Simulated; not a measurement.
Computed with DFT PBE, scalar-relativistic, plane waves, PAW. Settings: cutoff 420 eV, Γ-centred meshes spaced at most about 0.3 Å⁻¹, and about 0.25 Å⁻¹ or finer for metals (2π included), Gaussian smearing. No spin polarisation.

Each guess is relaxed in cell and atoms at zero pressure, on a coarse mesh first where it starts far from rest and then on a converged one. The steps can't lower the symmetry of the start, but it can rise. Energies are static (0 K, no zero-point motion).

Two unrelaxed guesses for MgSeS4:

A.

```yaml
crystal:
  lattice:
    - [3.63499, 0.00000, 0.00000]
    - [0.00000, 3.63499, 0.00000]
    - [0.00000, 0.00000, 8.84496]
  atoms:
    - { symbol: Mg, position: [0.00000, 0.00000, 0.00000] }
    - { symbol: Se, position: [0.50000, 0.50000, 0.50000] }
    - { symbol: S, position: [0.50000, 0.50000, 0.16446] }
    - { symbol: S, position: [0.00000, 0.00000, 0.66545] }
    - { symbol: S, position: [0.00000, 0.00000, 0.33455] }
    - { symbol: S, position: [0.50000, 0.50000, 0.83554] }
```

B.

```yaml
crystal:
  lattice:
    - [0.00000, 4.00478, 4.00478]
    - [4.00478, 0.00000, 4.00478]
    - [4.00478, 4.00478, 0.00000]
  atoms:
    - { symbol: Mg, position: [0.75000, 0.75000, 0.75000] }
    - { symbol: Se, position: [0.00000, 0.00000, 0.00000] }
    - { symbol: S, position: [0.87761, 0.37413, 0.37413] }
    - { symbol: S, position: [0.37413, 0.37413, 0.37413] }
    - { symbol: S, position: [0.37413, 0.87761, 0.37413] }
    - { symbol: S, position: [0.37413, 0.37413, 0.87761] }
```

Question: Where do they end, and which end is lower?

Answer: A ends lower, by 0.41 eV/atom. A: P4/mmm at 19.5 Å³/atom → P4/mmm at 19.9 Å³/atom; B: F-43m at 21.4 Å³/atom → F-43m at 18.1 Å³/atom. Counting S or Se atoms around Mg (for each partner element, those within 1.25 times its shortest distance or 1.15 times the sum of covalent radii, where it is the nearest in units of that sum or under 1.3; the shortest distance is added where it is long for a bond), the end of A has Mg 8 and the end of B has Mg 16 from 3.1 Å. The end of A holds S–S pairs (shortest 2.23 Å); in the end of B the shortest S–S distance is 2.66 Å, near bonding range too. End of A. Conventional cell: a = 3.351 Å, c = 10.610 Å. Mg is surrounded by 8 S at 2.62 Å; Se has 8 S at 2.81 Å and 4 Se at 3.35 Å; around S on its first site lie 1 S at 2.23 Å and 4 Mg at 2.62 Å; 1 more site not described. End of B. Conventional cell: a = 7.573 Å. Around Mg lie 12 S at 3.14 Å and 4 Se at 3.28 Å; Se has 12 S at 3.14 Å and 4 Mg at 3.28 Å; S is surrounded by 6 S at 2.66–2.70 Å, 3 Se at 3.14 Å and 3 Mg at 3.14 Å.

Ends held by symmetry can be saddle points. Even the lowest of the cells shown lies +0.24 eV/atom against the elements. Weakly bound directions are ill-defined at this level, which has no dispersion term (P4/mmm), and this can change margins and order among such cells. Some structure types and database cells were kept out of the candidates from the start, so a known form may be missing.
